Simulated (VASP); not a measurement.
Input of a VASP 6.6.1 run:

File INCAR:

```
SYSTEM = ZrIr3
PREC = Accurate ; ENCUT = 520
EDIFF = 1E-7 ; ISMEAR = 0
SIGMA = 0.05 ; LREAL = .False.
LASPH = .True. ; NELM = 80
ALGO = Fast ; ISIF = 2
LWAVE = .False. ; LCHARG = .True.
GGA = PS ; LELF = .True.
LVHAR = .True. ; NBANDS = 28
```

The input KPOINTS:

```
Automatic mesh
0
Gamma
  8 8 8
  0 0 0
```

POSCAR

```
ZrIr3
1.0
    3.9530858330      0.0000000000      0.0000000000
    0.0000000000      3.9530858330      0.0000000000
    0.0000000000      0.0000000000      3.9530858330
Zr Ir
1 3
Direct
    0.0000000000      0.0000000000      0.0000000000
    0.0000000000      0.5000000000      0.5000000000
    0.5000000000      0.5000000000      0.0000000000
    0.5000000000      0.0000000000      0.5000000000
```

Potentials or basis: VASP PAW PBE potentials, release 64 (Zr_sv, Ir).

Command:

```sh
$ cat potpaw_PBE.64/Zr_sv/POTCAR potpaw_PBE.64/Ir/POTCAR > POTCAR
$ mpirun -np 1 vasp_std > vasp.out
```

Predict the band gap on the k mesh.

none (metal or under the smearing width).

Predict the pressure.

-4.0 GPa.

Caveat: the PAW data sets were made with another functional, which shifts forces and pressure a little. Spin-orbit coupling is left out, which matters for the levels of Ir.

Timing: the PBEsol single point behind this (4 atoms in its input) took 42 s of wall time on one MPI rank of Intel Xeon 6975P-C (Granite Rapids). The host was shared with other jobs.
